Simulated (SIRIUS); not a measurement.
The system is ZrB.

```xyz
2
Lattice="3.3063 0.0000 0.0000 0.0000 3.3548 0.0000 0.0000 0.0000 2.9433" Properties=species:S:1:pos:R:3 pbc="T T T"
Zr    0.0000    1.6774    0.4210
B     1.6531    0.0000    2.2619
```

The cell was built by a generator and needn't be a form met in nature.

```yaml
Program: SIRIUS 7.12.0
Task: single point
Functional: PBE
Potentials_or_basis: all-electron FP-LAPW
Cutoff: 187 eV
Basis: apw+lo standard
k_mesh: 8 × 8 × 9
Occupations: fermi-dirac, width 0.05 eV
Spin: no spin polarisation
```

On this cell: largest force 0.212 eV/Å; band gap on the k mesh none (metal or under the smearing width).

The same run follows on a disturbed copy (atoms moved at random):

```
Zr B
1.0
     3.30629    0.00000    0.00000
     0.00000    3.35484    0.00000
     0.00000    0.00000    2.94334
Zr B
1 1
Direct
  0.02277 0.48081 0.15207
  0.49899 0.00080 0.78012
```

Q: What does the disturbed cell give?

A: The energy (extrapolated to zero smearing) moves by +7.2 meV/atom; largest force 0.338 eV/Å; band gap on the k mesh none (metal or under the smearing width).

Forces on the atoms (eV/Å):
```
Zr  -0.160  0.183  0.235
B    0.159 -0.183 -0.231
```

Cost: of two timed runs behind this (PBE single point; inputs of 2 atoms), the shorter took 1.9 min of wall time and the longer 3.9 min, on one thread of Arm Neoverse V1. The hosts were shared, so the times are rough.
